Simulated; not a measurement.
input.yaml

```yaml
crystal:
  lattice:
    - [3.7237515463, 0.0, 0.0]
    - [-1.8618757731, 3.2248634365, 0.0]
    - [0.0, 0.0, 12.1072753597]
  atoms:
    - { symbol: Na, position: [0.0, 0.0, 1.0] }
    - { symbol: Na, position: [0.0, 0.0, 0.5] }
    - { symbol: Na, position: [0.3333333333, 0.6666666667, 0.25] }
    - { symbol: Na, position: [0.6666666667, 0.3333333333, 0.75] }
hamiltonian:
  xc: rpbe
  pseudopotentials:
    kind: paw
    paw:
      Na: "pseudopotentials/Na.paw"
basis:
  ecutwfc: 420
  fft_grid_basis: typed
kpoints:
  mp_grid: { grid: [11, 11, 3], shift: [0, 0, 0] }
magnetization:
  spin_polarized: false
scf:
  occupations: { method: fermi_dirac, width: 0.1 }
  lower_state_search: "off"
output:
  stress: true
```

and its output:

```
Engine: dft, x86_64-unknown-linux-gnu
Pseudopotentials: kind: paw
Pseudopotential: Na, paw, valence charge 9, recommended cutoff 420 eV (normal) 
Functional definition: RPBE
  parameter kappa = 0.804
  parameter beta = 0.06672455060314922
  exchange = rpbe_x(kappa = kappa, mu = beta*pi^2/3)
  correlation = pbe_c(beta = beta)
Crystal: 4 atoms, lattice volume = 145.391 Å³
Basis set: ecut = 420 eV, 2837 PW (Γ)
Bands: 22, of which v1, the nominal top of the filled ones, is band 18 counted from 1 (17 counted from 0)
Symmetry: 24 space group operations
Space group: P63/mmc (ITA 194), of the structure as read, at distance tolerance 5.3e-5 Å
k-points: 32 of 363
Non-local potential: Na, projectors of the file, l = 0: 3, l = 1: 2, l = 2: 1
PAW form: soft (Blöchl's): semilocal exchange-correlation on the pseudo side does not see the compensation charge
PAW frozen core: Na, regenerated for the run's functional, and the local potential with it (the file was generated under x = pbe(κ = 0.804, μ = 0.2195149727645171), c = pbe(β = 0.06672455060314922))
PAW one-centre angular grid: Na, 110 points (default); XC on 64 Gauss nodes
Initial density: superposition of atomic densities (neutral atoms: chi_scale 0, normalization atom), corrected by the library's trained network
Initial wavefunctions: pseudopotential atomic-orbital guess
Functional: x = rpbe, c = pbe(β = 0.06672455060314922)
SCF iter   1: F=—  HF=-5956.423601 eV  |F-HF|=—  |Δ(HF+E_count)|=         —  Δρ=2.30e-3  dr2=3.59e-3  ethr=1.77e-3  ⟨swp⟩=4.7  Hψ=2800  notcnv=0
SCF iter   2: F=—  HF=-5956.420966 eV  |F-HF|=—  |Δ(HF+E_count)|=   2.64e-3  Δρ=5.74e-4  dr2=3.86e-4  ethr=9.96e-6  ⟨swp⟩=2.0  Hψ=1483  notcnv=0
SCF iter   3: F=—  HF=-5956.421216 eV  |F-HF|=—  |Δ(HF+E_count)|=   2.50e-4  Δρ=2.95e-4  dr2=1.30e-4  ethr=1.07e-6  ⟨swp⟩=1.2  Hψ=714  notcnv=0
SCF iter   4: F=—  HF=-5956.421317 eV  |F-HF|=—  |Δ(HF+E_count)|=   1.01e-4  Δρ=6.01e-5  dr2=8.76e-6  ethr=3.62e-7  ⟨swp⟩=1.9  Hψ=776  notcnv=0
SCF iter   5: F=—  HF=-5956.421308 eV  |F-HF|=—  |Δ(HF+E_count)|=   9.18e-6  Δρ=1.34e-5  dr2=1.78e-7  ethr=2.43e-8  ⟨swp⟩=2.6  Hψ=1268  notcnv=0
SCF iter   6: F=-5956.421308 eV  HF=-5956.421308 eV  |F-HF|=3.76e-9  |Δ(HF+E_count)|=   6.62e-8  Δρ=4.43e-6  dr2=1.38e-8  ethr=2.78e-10  ⟨swp⟩=3.8  Hψ=2083  notcnv=0
SCF 1 converged in 6 iterations: F = -5956.421308 eV  dr2 = 1.38e-8
SCF converged after 6 iterations
Free energy (F): -5956.421308 eV
Harris-Foulkes:  -5956.421308 eV  (|F-HF|=3.76e-9)
Internal energy: -5956.350575 eV  (E = F + TS)
E sigma→0 (E₀):  -5956.385942 eV
Entropy (-TS):   -0.070733 eV (-17.683 meV/atom)
Fermi energy:    1.953106 eV
--- Per-component energies (eV) ---
  E_band       = -957.529230
  E_kinetic    = 481.261544
  E_local      = -5749.079671  (includes V_loc(G=0)·N_el)
  E_nonlocal   = 459.110546
  E_hartree    = 2103.136237
  E_xc         = -155.169003
  E_vxc        = -197.990912  (∫ρ·V_xc dr)
  E_paw        = -1061.576717  (= ΣΔE_a)
  E_vpaw       = -157.101327  (= ΣTr[D̂ρ^β])
  E_aug_tail   = -0.000123  (compensation charges beyond the density's cutoff)
  E_ewald      = -2033.933313
  E_core_change = -0.100074  (= ΣΔE_core)
  E_smearing   = -0.070733  (= −TS)
  E_closure    = -0.000000  (closes the sum)
  Σ components = -5956.421308   (vs F -5956.421308, Δ=0.00e0)
--- Stress (GPa, compression-positive) ---
        0.636253      -0.000000      -0.000000
       -0.000000       0.636253      -0.000000
       -0.000000      -0.000000       0.850126
  P = ⅓ Tr σ = 0.7075 GPa (7.075 kbar)
```

Timing: the RPBE equation of state behind this (4 atoms in its input) took 1.1 s of wall time on 2 threads (processor not recorded). The program was a development build.
